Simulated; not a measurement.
The calculation used an electronic-structure code, DFT PBE, scalar-relativistic, plane waves, PAW. Settings: cutoff 420 eV, Γ-centred meshes spaced at most about 0.3 Å⁻¹ (2π included), Gaussian smearing. Spin is collinear.

Temperature and zero-point effects are left out.

Two forms of YAgC₆N₆ were relaxed alike.

1. (parallel moments up to 0.9 μB)

```xyz
14
Lattice="0.0000 5.8457 5.8457 5.8457 0.0000 5.8457 5.8457 5.8457 0.0000" Properties=species:S:1:pos:R:3 pbc="T T T"
Y     0.0000    0.0000    0.0000
Ag    5.8457    5.8457    5.8457
C     2.5086    5.8457    5.8457
C     5.8457    2.5086    5.8457
C     5.8457    5.8457    2.5086
C     9.1828    5.8457    5.8457
C     5.8457    9.1828    5.8457
C     5.8457    5.8457    9.1828
N     3.6745    5.8457    5.8457
N     5.8457    3.6745    5.8457
N     5.8457    5.8457    3.6745
N     8.0168    5.8457    5.8457
N     5.8457    8.0168    5.8457
N     5.8457    5.8457    8.0168
```

2. (parallel moments up to 0.7 μB)

```xyz
14
Lattice="0.0000 5.7527 5.7527 5.7527 0.0000 5.7527 5.7527 5.7527 0.0000" Properties=species:S:1:pos:R:3 pbc="T T T"
Y     5.7527    5.7527    5.7527
Ag    0.0000    0.0000    0.0000
C     2.2184    5.7527    5.7527
C     5.7527    2.2184    5.7527
C     5.7527    5.7527    2.2184
C     9.2870    5.7527    5.7527
C     5.7527    9.2870    5.7527
C     5.7527    5.7527    9.2870
N     3.3848    5.7527    5.7527
N     5.7527    3.3848    5.7527
N     5.7527    5.7527    3.3848
N     8.1206    5.7527    5.7527
N     5.7527    8.1206    5.7527
N     5.7527    5.7527    8.1206
```

Question: Which arrangement of the elements on these sites is preferred, and by what margin?

Answer: Cell 2 is lower, by 214 meV/atom. The two share one framework of sites and differ in which element sits where. Cell 1 has space group Fm-3m (No. 225), 28.5 Å³/atom and a gap of 0.59 eV on its mesh; cell 2 has space group Fm-3m (No. 225), 27.2 Å³/atom and a gap of 0.67 eV. The shortest distance is 1.17 Å (C–N) in cell 1 and 1.17 Å (C–N) in cell 2. The denser one is the lower, and pressure would at first widen the difference. Even the lower one lies +0.34 eV/atom against the reference forms of the elements (uncorrected), so neither is stable at this level. In cell 1, Y has 6 C at 2.51 Å; Ag is surrounded by 6 N at 2.17 Å; around C lie 1 N at 1.17 Å and 1 Y at 2.51 Å; around N lie 1 C at 1.17 Å and 1 Ag at 2.17 Å. In cell 2, Y has 6 N at 2.37 Å; around Ag lie 6 C at 2.22 Å; C has 1 N at 1.17 Å and 1 Ag at 2.22 Å; around N lie 1 C at 1.17 Å and 1 Y at 2.37 Å. Both come from invented guesses. Shaken at random and relaxed again, cell 2 came back.

Kohn–Sham gaps at this level usually fall short of measured ones. Another magnetic order may lie lower. Cells without such a test can be saddle points.
